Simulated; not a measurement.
**Slab of fcc Au (100), 5 layers**

The slab is cut from the fcc crystal, the stable phase, as relaxed on PAW files (17.54 Å³/atom), with 16 Å of vacuum and a dipole correction:

```yaml
crystal:
  lattice:
    - [2.91632, 0.00000, 0.00000]
    - [0.00000, 2.91632, 0.00000]
    - [0.00000, 0.00000, 24.24860]
  atoms:
    - { symbol: Au, position: [0.00000, 0.00000, 0.32992] }
    - { symbol: Au, position: [0.50000, 0.50000, 0.41496] }
    - { symbol: Au, position: [0.00000, 0.00000, 0.50000] }
    - { symbol: Au, position: [0.50000, 0.50000, 0.58504] }
    - { symbol: Au, position: [0.00000, 0.00000, 0.67008] }
```

Computed with an electronic-structure code; functional r²SCAN, scalar-relativistic. Settings: a Γ-centred 12×12×1 k mesh, Fermi–Dirac smearing of 0.1 eV, no spin polarisation. Methods: LAPW: all electrons, basis error target 1 meV/atom; PAW: frozen-core files, cutoff 500 eV.

The bulk energy comes from a cell in the slab's orientation on a 12×12×9 mesh. The surface energy is (E(slab) − N·E(bulk))/2A at zero smearing, the mean of both faces; thin slabs carry quantum-size effects.

Spin–orbit coupling is left out, which matters for the heavy atoms. The PAW files were made under PBE. The cell is 1×1, so reconstructions are forbidden, and in slabs of four or five layers the relaxations can be far larger than at a real surface.

**Question.** As cut, the LAPW slab lies 1.105 eV above 5 atoms of bulk. What surface energy is that?

**Answer.** Over two faces of 8.50 Å² it is 65.0 meV/Å², and times 16.02 J/m² per eV/Å² that gives γ = 1.041 J/m².

**Question.** What do relaxation and the other method give, and what work function comes out?

**Answer.** 

```csv
method,γ as cut (J/m²),γ relaxed (J/m²),Φ as cut (eV),Φ relaxed (eV)
LAPW,1.041,1.037,5.07,5.06
PAW,1.040,1.036,5.07,5.06
```

**Question.** How do the spacings between the planes relax?

**Answer.** From the bottom face up: d12 -1.6 % of 2.062 Å, d23 0.0 % of 2.062 Å, d34 0.0 % of 2.062 Å, d45 -1.6 % of 2.062 Å.

**Question.** What changes if the images along the normal are cut off in place of the dipole correction?

**Answer.** LAPW then gives: no gap, work function 5.06 eV; PAW: no gap, work function 5.06 eV.

**Question.** What changes if relativity is switched off, at the same positions?

**Answer.** LAPW then gives: no gap, work function 4.02 eV.

**Question.** A 4f core hole is made on one atom of each kind in every 1×1 cell (PAW hole dataset, neutral cell, valence without spin). What does it cost by layer?

**Answer.** layer 1 85.44 eV, layer 2 85.80 eV, layer 3 85.85 eV. Shifts between layers mean more than the absolute values, and a whole layer of holes screens otherwise than one hole.

Cost: 10 timed runs behind this (inputs of 2 to 5 atoms) took 4.5 s to 6.3 min of wall time each (median 96 s), on 2 threads of AMD EPYC 7R43 (Zen 3). Launch command: `dft run input.yaml --threads 2 --pin off --max-ram 4096MiB --backend cpu --events-out ev --progress --plain --runs-dir out`. The hosts were shared with other jobs. The program was a development build.
